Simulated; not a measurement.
Input, command and steps of a relaxation.

```yaml
crystal:
  lattice:
    - [-2.0934423439, 2.0934423439, 3.367274973]
    - [2.0934423439, -2.0934423439, 3.367274973]
    - [2.0934423439, 2.0934423439, -3.367274973]
  atoms:
    - { symbol: Ru, position: [0.0, 0.0, 0.0] }
    - { symbol: Ru, position: [0.75, 0.25, 0.5] }
    - { symbol: "N", position: [0.375, 0.3522, 0.4772] }
    - { symbol: "N", position: [0.6478, 0.125, 0.0228] }
    - { symbol: "N", position: [0.875, 0.8978, 0.5228] }
    - { symbol: "N", position: [0.1022, 0.625, 0.9772] }
basis:
  ecutwfc: 420
kpoints:
  mp_grid: { grid: [6, 6, 6] }
hamiltonian:
  xc: pbe
scf:
  occupations: { method: gaussian, width: 0.1 }
  lower_state_search: "off"
output:
  forces: true
  stress: true
  eigenvalues: true
relax:
  adjacent_minimum: "off"
  f_tol: 0.04
  max_steps: 70
  cell: { stress_tol: 0.4 }
```

```bash
dft run input.yaml --threads 1 --pin off --max-ram 2560MiB --backend cpu --events-out ev --progress --plain --runs-dir out
```

These are results of DFT PBE, scalar-relativistic, plane waves, PAW, not measurements.

Of 22 frames 10 are shown, positions in Å and forces in eV/Å; the SCF threshold varies from step to step. Steps run on the plane waves of an earlier cell, with a Pulay correction in the pressure. The basis is chosen afresh for the last frame, the zero of the energies, and at times for earlier ones too; energy and pressure step there, also at an unchanged geometry. Here that happened at steps 8 (-97 meV/atom, 7.8 GPa), 13 (-38 meV/atom, 2.2 GPa), 18 (-20 meV/atom, 0.8 GPa), 22 (-9 meV/atom, 0.1 GPa); the frames before carry an error of that size.

```xyz
6
Lattice="-2.0934 2.0934 3.3673 2.0934 -2.0934 3.3673 2.0934 2.0934 -3.3673" Properties=species:S:1:pos:R:3:forces:R:3 pbc="T T T" step=1 free_energy_over_end_meV_per_atom=1607.58 pressure_GPa=141.73
Ru    0.0000    0.0000    0.0000    0.0000    0.0000    0.0000
Ru    0.0000    2.0934    1.6836    0.0000    0.0000    0.0000
N     0.9513    1.0467    0.8418    9.6439    0.0000    0.0000
N    -1.0467    1.1422    2.5255    0.0000   -9.6439    0.0000
N     1.1422    1.0467    4.2091   -9.6439    0.0000    0.0000
N     3.1402    0.9513   -0.8418    0.0000    9.6439    0.0000
6
Lattice="-2.2250 2.2250 3.7020 2.2250 -2.2250 3.7020 2.2250 2.2250 -3.7020" Properties=species:S:1:pos:R:3:forces:R:3 pbc="T T T" step=3 free_energy_over_end_meV_per_atom=355.51 pressure_GPa=21.59
Ru    0.0000    0.0000    0.0000    0.0000    0.0000    0.0000
Ru    0.0000    2.2250    1.8510    0.0000    0.0000    0.0000
N     1.0735    1.1125    0.9255    0.9046    0.0000    0.0000
N    -1.1125    1.1516    2.7765    0.0000   -0.9046    0.0000
N     1.1516    1.1125    4.6275   -0.9046    0.0000    0.0000
N     3.3375    1.0735   -0.9255    0.0000    0.9046    0.0000
6
Lattice="-2.2959 2.2959 4.0179 2.2959 -2.2959 4.0179 2.2959 2.2959 -4.0179" Properties=species:S:1:pos:R:3:forces:R:3 pbc="T T T" step=6 free_energy_over_end_meV_per_atom=256.11 pressure_GPa=-0.63
Ru    0.0000    0.0000    0.0000    0.0000    0.0000    0.0000
Ru    0.0000    2.2959    2.0090    0.0000    0.0000    0.0000
N     1.0041    1.1480    1.0045   -0.0847    0.0000    0.0000
N    -1.1480    1.2918    3.0134    0.0000    0.0847    0.0000
N     1.2918    1.1480    5.0224    0.0847    0.0000    0.0000
N     3.4439    1.0041   -1.0045    0.0000   -0.0847    0.0000
6
Lattice="-2.2951 2.2951 4.0219 2.2951 -2.2951 4.0219 2.2951 2.2951 -4.0219" Properties=species:S:1:pos:R:3:forces:R:3 pbc="T T T" step=8 free_energy_over_end_meV_per_atom=159.45 pressure_GPa=7.87
Ru    0.0000    0.0000    0.0000    0.0000    0.0000    0.0000
Ru    0.0000    2.2951    2.0109    0.0000    0.0000    0.0000
N     0.9980    1.1475    1.0055    0.0381    0.0000    0.0000
N    -1.1475    1.2970    3.0164    0.0000   -0.0381    0.0000
N     1.2970    1.1475    5.0273   -0.0381    0.0000    0.0000
N     3.4426    0.9980   -1.0055    0.0000    0.0381    0.0000
6
Lattice="-2.4819 2.4819 4.3435 2.4819 -2.4819 4.3435 2.4819 2.4819 -4.3435" Properties=species:S:1:pos:R:3:forces:R:3 pbc="T T T" step=10 free_energy_over_end_meV_per_atom=89.95 pressure_GPa=-0.79
Ru    0.0000    0.0000    0.0000    0.0000    0.0000    0.0000
Ru    0.0000    2.4819    2.1718    0.0000    0.0000    0.0000
N     0.7802    1.2410    1.0859   -0.1569    0.0000    0.0000
N    -1.2410    1.7017    3.2577    0.0000    0.1569    0.0000
N     1.7017    1.2410    5.4294    0.1569    0.0000    0.0000
N     3.7229    0.7802   -1.0859    0.0000   -0.1569    0.0000
6
Lattice="-2.5218 2.5218 4.3297 2.5218 -2.5218 4.3297 2.5218 2.5218 -4.3297" Properties=species:S:1:pos:R:3:forces:R:3 pbc="T T T" step=13 free_energy_over_end_meV_per_atom=52.24 pressure_GPa=2.40
Ru    0.0000    0.0000    0.0000    0.0000    0.0000    0.0000
Ru    0.0000    2.5218    2.1648    0.0000    0.0000    0.0000
N     0.7300    1.2609    1.0824    0.0274    0.0000    0.0000
N    -1.2609    1.7918    3.2473    0.0000   -0.0274    0.0000
N     1.7918    1.2609    5.4121   -0.0274    0.0000    0.0000
N     3.7827    0.7300   -1.0824    0.0000    0.0274    0.0000
6
Lattice="-2.7043 2.7043 4.3467 2.7043 -2.7043 4.3467 2.7043 2.7043 -4.3467" Properties=species:S:1:pos:R:3:forces:R:3 pbc="T T T" step=15 free_energy_over_end_meV_per_atom=34.99 pressure_GPa=-0.36
Ru    0.0000    0.0000    0.0000    0.0000    0.0000    0.0000
Ru    0.0000    2.7043    2.1734    0.0000    0.0000    0.0000
N     0.5407    1.3521    1.0867   -0.0806    0.0000    0.0000
N    -1.3521    2.1635    3.2600    0.0000    0.0806    0.0000
N     2.1635    1.3521    5.4334    0.0806    0.0000    0.0000
N     4.0564    0.5407   -1.0867    0.0000   -0.0806    0.0000
6
Lattice="-2.7543 2.7543 4.3074 2.7543 -2.7543 4.3074 2.7543 2.7543 -4.3074" Properties=species:S:1:pos:R:3:forces:R:3 pbc="T T T" step=17 free_energy_over_end_meV_per_atom=35.61 pressure_GPa=0.22
Ru    0.0000    0.0000    0.0000    0.0000    0.0000    0.0000
Ru    0.0000    2.7543    2.1537    0.0000    0.0000    0.0000
N     0.4701    1.3772    1.0768    0.0119    0.0000    0.0000
N    -1.3772    2.2842    3.2305    0.0000   -0.0119    0.0000
N     2.2842    1.3772    5.3842   -0.0119    0.0000    0.0000
N     4.1315    0.4701   -1.0768    0.0000    0.0119    0.0000
6
Lattice="-2.9239 2.9239 4.2659 2.9239 -2.9239 4.2659 2.9239 2.9239 -4.2659" Properties=species:S:1:pos:R:3:forces:R:3 pbc="T T T" step=20 free_energy_over_end_meV_per_atom=13.38 pressure_GPa=-1.92
Ru    0.0000    0.0000    0.0000    0.0000    0.0000    0.0000
Ru    0.0000    2.9239    2.1330    0.0000    0.0000    0.0000
N     0.2009    1.4620    1.0665   -0.0938    0.0000    0.0000
N    -1.4620    2.7230    3.1995    0.0000    0.0938    0.0000
N     2.7230    1.4620    5.3324    0.0938    0.0000    0.0000
N     4.3859    0.2009   -1.0665    0.0000   -0.0938    0.0000
6
Lattice="-2.9325 2.9325 4.2282 2.9325 -2.9325 4.2282 2.9325 2.9325 -4.2282" Properties=species:S:1:pos:R:3:forces:R:3 pbc="T T T" step=22 free_energy_over_end_meV_per_atom=0.00 pressure_GPa=0.16
Ru    0.0000    0.0000    0.0000    0.0000    0.0000    0.0000
Ru    0.0000    2.9325    2.1141    0.0000    0.0000    0.0000
N     0.0642    1.4663    1.0570   -0.0067    0.0000    0.0000
N    -1.4663    2.8683    3.1711    0.0000    0.0067    0.0000
N     2.8683    1.4663    5.2852    0.0067    0.0000    0.0000
N     4.3988    0.0642   -1.0570    0.0000   -0.0067    0.0000
```

The start puts this composition into another compound's structure type, which needn't suit it. The cell swells from 9.8 to 24.2 Å³ an atom, so the end can be far from any stable crystal. At the end the space group is I-42d (tolerance 0.05 Å).

Time: 6.7 min on 1 thread of Intel(R) Xeon(R) Processor @ 2.50GHz (Skylake/Cascade Lake), on a shared host, peak memory 0.45 GiB.

The k mesh is coarse.